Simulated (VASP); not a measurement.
# Te2Pt (Fm-3m) in VASP: further runs, part 2 of 2

VASP 6.6.1. Earlier steps stand in the parts before.

**4. Single point, PBEsol+U, collinear spin, ferromagnetic start**

INCAR reads:

```
SYSTEM = Te2Pt
ALGO = Fast ; EDIFF = 1E-6
ENCUT = 520 ; GGA = PS
ISIF = 2 ; ISMEAR = 0
ISPIN = 2 ; LASPH = .TRUE.
LCHARG = .FALSE. ; LDAU = .TRUE.
LDAUJ = 0 0 ; LDAUL = 2 -1
LDAUPRINT = 1 ; LDAUTYPE = 2
LDAUU = 8 0 ; LMAXMIX = 4
LORBIT = 11 ; LREAL = .FALSE.
LWAVE = .FALSE. ; MAGMOM = 0.5 0 0
NELM = 100 ; NUPDOWN = 3
PREC = Accurate ; SIGMA = 0.05
```

KPOINTS reads:

```
k-points
0
G
  5 5 5
  0 0 0
```

POSCAR reads:

```
Te2Pt
1.0
    0.0000000000      3.3494736800      3.3494736800
    3.3494736800      0.0000000000      3.3494736800
    3.3494736800      3.3494736800      0.0000000000
Pt Te
1 2
Direct
    0.0000000000      0.0000000000      0.0000000000
    0.2500000000      0.2500000000      0.2500000000
    0.7500000000      0.7500000000      0.7500000000
```

Potentials or basis: VASP PAW PBE potentials, release 64 (Pt, Te).

Started as:

```sh
> cat potpaw_PBE.64/Pt/POTCAR potpaw_PBE.64/Te/POTCAR > POTCAR
> mpirun -np 1 vasp_std > vasp.out
```

OUTCAR:

```text
SYSTEM = Te2Pt
   EDIFF = 1E-6
   ENCUT = 520
   GGA = PS
   ISIF = 2
   ISMEAR = 0
   ISPIN = 2
   LASPH = .TRUE.
   LORBIT = 11
   LREAL = .FALSE.
   NELM = 100
   NUPDOWN = 3
   PREC = Accurate

 ion  position               nearest neighbor table
   1  0.000  0.000  0.000-   3 2.90   3 2.90   3 2.90   2 2.90   3 2.90   2 2.90   2 2.90   2 2.90

   2  0.250  0.250  0.250-   1 2.90   1 2.90   1 2.90   1 2.90   3 3.35   3 3.35   3 3.35   3 3.35
                             3 3.35   3 3.35
   3  0.750  0.750  0.750-   1 2.90   1 2.90   1 2.90   1 2.90   2 3.35   2 3.35   2 3.35   2 3.35
                             2 3.35   2 3.35

  LATTYP: Found a face centered cubic cell.
 ALAT       =     6.6989473600

  Lattice vectors:
[... 604 lines left out ...]
  volume of cell :       75.16
      direct lattice vectors                 reciprocal lattice vectors
     0.000000000  3.349473680  3.349473680    -0.149277184  0.149277184  0.149277184
     3.349473680  0.000000000  3.349473680     0.149277184 -0.149277184  0.149277184
     3.349473680  3.349473680  0.000000000     0.149277184  0.149277184 -0.149277184

 POSITION                                       TOTAL-FORCE (eV/Angst)
 -----------------------------------------------------------------------------------
      0.00000      0.00000      0.00000        -0.000000     -0.000000     -0.000000
      1.67474      1.67474      1.67474        -0.000000     -0.000000     -0.000000
      5.02421      5.02421      5.02421         0.000000      0.000000      0.000000
 -----------------------------------------------------------------------------------
    total drift:                               -0.000000      0.000000      0.000000

  FREE ENERGIE OF THE ION-ELECTRON SYSTEM (eV)
  ---------------------------------------------------
  free  energy   TOTEN  =        -7.3449082414 eV

  energy  without entropy=       -7.3410804135  energy(sigma->0) =       -7.34299433

 total charge

# of ion       s       p       d       tot
------------------------------------------
    1        0.491   0.380   8.930   9.800
    2        1.417   1.807   0.057   3.281
    3        1.417   1.807   0.057   3.281
--------------------------------------------------
tot          3.324   3.994   9.045  16.363

 magnetization (x)

# of ion       s       p       d       tot
------------------------------------------
    1        0.018   0.032   0.879   0.929
    2        0.062   0.577   0.013   0.651
    3        0.062   0.577   0.013   0.651
--------------------------------------------------
tot          0.142   1.185   0.904   2.231
```

stdout:

```text
POSCAR found type information on POSCAR PtTe
 POSCAR found :  2 types and       3 ions
 scaLAPACK will be used
 -----------------------------------------------------------------------------
|                                                                             |
|                                                                             |
|     You enforced a specific xc type in the INCAR file but a different       |
|     I HOPE YOU KNOW WHAT YOU ARE DOING!                                     |
|                                                                             |
 -----------------------------------------------------------------------------

 LDA part: xc-table for (Slater+PW92), standard interpolation
 POSCAR, INCAR and KPOINTS ok, starting setup
 FFT: planning ... GRIDC
 FFT: planning ... GRID_SOFT
 FFT: planning ... GRID
 WAVECAR not read
 entering main loop
```

Wall time 42 s (1 thread of Intel Xeon Platinum 8488C (Sapphire Rapids), shared host); peak memory 0.24 GiB.

What came out:

```yaml
Free_energy: -7.3449 eV
Pressure: 0.2 GPa
Net_moment: 3.00 μB per cell
Site_moments: Pt +0.93; Te +0.65 μB
Valence_electrons_inside_the_program's_atomic_spheres: Pt 9.80; Te 3.28
```

Eigenvalues of the final occupation matrices:
| site | spin | trace | eigenvalues |
| --- | --- | --- | --- |
| site 1 d | 1 | 4.95 | 0.97 0.97 1.01 1.01 1.01 |
| site 1 d | 2 | 4.06 | 0.73 0.73 0.73 0.94 0.94 |

Caveat: the moment is held away from its start; the PAW data sets were made with another functional, which shifts forces and pressure a little; the total moment is fixed, so each spin has its own Fermi level; the U is typed as a test and isn't derived for this compound.

**5. Overview**

| spin | fixed moment (μB) | gap on the mesh (eV) | pressure (GPa) | moment (μB) |
| --- | --- | --- | --- | --- |
| collinear, ferromagnetic start | - | none | -5.2 | 0.00 |
| collinear, random start | - | none | -5.2 | 0.00 |
| collinear, ferromagnetic start | 3 | - | 0.2 | 3.00 |

Alike in all rows: task single point; level PBEsol+U; potentials or basis VASP PAW PBE potentials, release 64 (Pt, Te); Pt d U = 8 eV; cell as given; k mesh 5 × 5 × 5; cutoff (eV) 520; smearing gaussian 0.05 eV.

Caveats: the PAW data sets were made with another functional, which shifts forces and pressure a little; the U is typed as a test and isn't derived for this compound; the moment is held away from its start (some runs); the total moment is fixed, so each spin has its own Fermi level (some runs).

Absolute energies hang on the potentials; compare differences alone.
